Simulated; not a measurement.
Choice of functional: Al

```
Al
1.0
     0.00000    3.02335    3.02335
     3.02335    0.00000    3.02335
     3.02335    3.02335    0.00000
Al
2
Direct
  0.00000 0.00000 0.00000
  0.25000 0.25000 0.25000
```

Atom numbers follow the list: Al1, Al2.

The cell was built from the diamond type and relaxed in the same program, and has space group Fd-3m; it needn't be a known or the stable phase.

One fixed cell is solved with several functionals by full-potential LAPW, scalar-relativistically. A positive pressure means that the functional wants a larger cell.

Sampling and basis: a Γ-centred 9×9×9 k mesh, Fermi–Dirac smearing of 0.08 eV, basis error target 0.25 meV/atom, no spin polarisation.

(1) Order the settings by the pressure that they give at this fixed cell, lowest first.
A. LDA
B. PBEsol
C. PBE
D. r²SCAN

## Answers

(1) A (-1.87 GPa), B (-1.02 GPa), D (-0.41 GPa), C (-0.04 GPa).

Timing: 4 timed runs behind this (inputs of 2 atoms) needed 5.8 to 9.1 s of wall time each, on one thread (processor not recorded). The program was a development build.
